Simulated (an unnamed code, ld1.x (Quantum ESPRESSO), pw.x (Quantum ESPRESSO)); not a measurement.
# rubidium: does the TM potential hold in the solid?

```
Element                 : rubidium (Rb)
Generator               : ld1.x (Quantum ESPRESSO) 7.5
Type                    : norm-conserving Troullier–Martins (Kleinman–Bylander form)
Functional              : PBE
Relativity              : scalar-relativistic
Frozen core             : [Kr]
Valence charge          : 1
Reference configuration : 4d1 5s0 5p0
Partial waves           : 5s (bound, empty): rc 4.26 bohr; 5p (bound, empty): rc 4.26 bohr; 4d (bound): rc 4.32 bohr
Local potential         : all-electron potential smoothed inside 3.74 bohr (lloc = -1)
Core correction         : a·sin(br)/r model core, default radius (core density twice the valence density)
```

Atomic tests: cutoffs needed: 6 Ry and 8 Ry (the cutoffs (Ry, on a coarse ladder) from which the occupation-weighted sum of valence levels, in a spherical-Bessel basis at the reference potential, stays within 10 and 1 mRy of its value at 400 Ry); ghost test: no extra level below or beside the all-electron valence levels (s, p, d, f tested) (spherical-Bessel basis up to 400 Ry, 20 bohr box); largest excitation error: +28 meV (all-electron minus pseudo) for 4d0 5s1 5p0, out of 4 test configurations.

Crystal test: bcc Rb in pw.x 7.5, no spin, 8³ k-points, Fermi–Dirac smearing 0.01 Ry, cutoffs 50/200 Ry. The reference is all-electron LAPW (unnamed code) with the same functional, mesh and smearing; V0 and B0 come from Birch–Murnaghan fits to the pressures at five volumes. Errors are pseudo minus all-electron; Δ is the rms difference of the E(V) curves that follow from these fits, minima aligned, over ±6 % about the mean V0. Mesh and smearing are coarse, so the numbers serve the comparison and aren't converged zero-temperature values; the lattice is a test structure that the element need not adopt.

| V (Å³/atom) | P all-electron (GPa) | P pseudo (GPa) |
| --- | --- | --- |
| 87.211 | 0.15 | -0.13 |
| 89.506 | 0.07 | -0.19 |
| 91.801 | -0.00 | -0.25 |
| 94.096 | -0.07 | -0.29 |
| 96.391 | -0.12 | -0.34 |

All-electron: a0 = 5.681 Å (V0 = 91.67 Å³/atom), B0 = 2.7 GPa.

Pseudopotential: mean pressure error (GPa): -0.24. The pressure does not cross zero within the volumes sampled, so no fit is given. This is a poor potential for the solid. The atomic tests give no hint of an error of this size, and its cause was not traced. The logarithmic derivative shows an extra or strongly shifted pseudo pole above the reference energy (s near 0.75 Ry, p near 1.67 Ry).

Question: At the middle volume, how do free energy and pressure move when the wave cutoff is lowered (ecutrho kept at four times it)?

Answer:

```tsv
cutoff (Ry)	shift of F (meV/atom)	shift of P (GPa)
22	+0.1	-0.00
30	+0.1	-0.00
40	+0.0	-0.00
```

The run at the middle volume (29 k-points, 6 iterations) took about 9.2 s on one core of a shared host (Neoverse-V2, 192 threads, 1485 GiB, load 117).
